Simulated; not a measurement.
This log comes from an electronic-structure code, run on PbHfO3 in the cubic perovskite structure. The cell was relaxed beforehand with r2SCAN.

Structure:
```
Pb Hf O
1.0
     4.13200    0.00000    0.00000
     0.00000    4.13200    0.00000
     0.00000    0.00000    4.13200
Pb Hf O
1 1 3
Cartesian
  0.0000 0.0000 0.0000
  2.0660 2.0660 2.0660
  2.0660 2.0660 0.0000
  2.0660 0.0000 2.0660
  0.0000 2.0660 2.0660
```

Output, abridged:
```
scf.n_extra_bands = 5 over 29 filled bands (N_el = 58.0): the run solves 34 bands
Pseudopotential: Pb, paw, valence charge 14, recommended cutoff 420 eV (normal)
Pseudopotential: Hf, paw, valence charge 26, recommended cutoff 420 eV (normal)
Pseudopotential: O, paw, valence charge 6, recommended cutoff 420 eV (normal)
Functional definition: PBE0
Crystal: 5 atoms, lattice volume = 70.547 Å³
Basis set: ecut = 420 eV, 1357 PW (Γ)
Symmetry: 48 space group operations
Space group: Pm-3m (ITA 221)
k-points: 10 of 64
preconditioner: auto → none  [insulator: Δε(μ)=4.232 eV  ℏωp=33.1 eV]
hybrid outer 1: dexx = +3.985e-2 eV, tail = 1.06e-3 eV
hybrid outer 2: dexx = +2.926e-6 eV, tail = 2.77e-7 eV, Δε = 1.18e-2 eV
hybrid outer 3: dexx = +3.043e-9 eV, tail = 1.87e-9 eV, Δε = 1.22e-4 eV, ΔF = 4.73e-29 eV/Å
NSCF: frozen V_eff on 5 k-points
Free energy (F): -29333.214946 eV
Fermi energy:    10.357774 eV
--- Forces (eV/Å), atoms counted from 1 ---
  atom   1  Pb      0.00000      0.00000      0.00000
  atom   2  Hf      0.00000      0.00000      0.00000
  atom   3  O       0.00000      0.00000      0.00000
  atom   4  O       0.00000      0.00000      0.00000
  atom   5  O       0.00000      0.00000      0.00000
--- Stress (GPa, compression-positive) ---
        0.068969       0.000000       0.000000
        0.000000       0.068969       0.000000
        0.000000       0.000000       0.068969
  P = ⅓ Tr σ = 0.0690 GPa (0.690 kbar)
--- Band table (eV; the first three rows and the last of 10) ---
  k-point 0: bands = […, 9.0547, 9.0547, 9.0547, 9.6166, 9.6166, 9.6166, 16.7162, 16.7162, 16.7162, 19.0781, …]
  k-point 1: bands = […, 8.6309, 8.6309, 8.9176, 9.2138, 9.5594, 9.5594, 16.5407, 16.7521, 17.5873, 17.5873, …]
  k-point 2: bands = […, 8.2035, 8.2035, 8.7877, 9.5972, 9.5972, 10.3578, 14.5341, 16.7889, 17.6578, 17.6578, …]
  k-point 9: bands = […, 5.2181, 5.8265, 5.8265, 10.0928, 10.0928, 10.0928, 18.2711, 18.2711, 18.2711, 20.9654, …]
```

Levels at the listed points, from bands.tsv (eV from the Fermi energy, bands near the gap, counted from 0):
```tsv
# k_distance	band_24	band_25	band_26	band_27	band_28	band_29	band_30	band_31	band_32
# fermi_ev = 10.357774
# [0, 0, 0] at k_distance = 0.000000
# [0, 0.5, 0] at k_distance = 0.760309
# [0.5, 0.5, 0] at k_distance = 1.520618
# [0.5, 0.5, 0.5] at k_distance = 2.280926
# [0, 0, 0.5] at k_distance = 3.356165
# levels_relative_to = fermi_ev
0.000	-1.303	-1.303	-0.741	-0.741	-0.741	6.358	6.358	6.358	8.720
0.760	-2.154	-1.570	-0.761	-0.761	0.000	4.176	6.431	7.300	7.300
1.521	-2.438	-2.438	-1.566	-1.398	-0.236	6.316	6.434	6.434	8.926
2.281	-4.531	-4.531	-0.265	-0.265	-0.265	7.913	7.913	7.913	10.608
3.356	-2.154	-1.570	-0.761	-0.761	0.000	4.176	6.431	7.300	7.300
```
In order the rows are Γ, X, M, R, X.

Problem. Write the input file that gave this output.

Solution.
```yaml
crystal:
  # lattice and atoms as above
kpoints:
  mp_grid: { grid: [4, 4, 4] }
  band_path:
    path:
      - [0.0, 0.0, 0.0]
      - [0.0, 0.5, 0.0]
      - [0.5, 0.5, 0.0]
      - [0.5, 0.5, 0.5]
      - [0.0, 0.0, 0.5]
    npoints: 1
hamiltonian:
  xc: pbe0
scf:
  occupations: { method: fixed }
  n_extra_bands: 5
output:
  forces: true
  stress: true
  eigenvalues: true
```
A single point prints forces and stress when the output block asks for them. The exchange loop shows exact exchange. Keys that only write grids to files are left aside. Not every key shows in the log; this is the file that was used.

Run as `dft run input.yaml --threads 4 --pin off --max-ram 7372MiB --backend cpu --events-out ev --progress --plain --runs-dir out`. It took 20 s on 4 threads of Intel(R) Xeon(R) 6975P-C (Granite Rapids), on a shared host, load about 0.3 per core; peak host memory 1.3 GiB.

These are computed values for a spin-unpolarised cell that may be hypothetical; none is a measurement.

Spin-orbit coupling is left out; in compounds of Pb, Bi, Tl or Hg it can lower a gap by up to about 1 eV, split its edges or invert the bands.

The stress of a hybrid is loosely converged in these runs.

The meshes of the hybrids are coarse, so their gaps aren't converged to the digits shown.
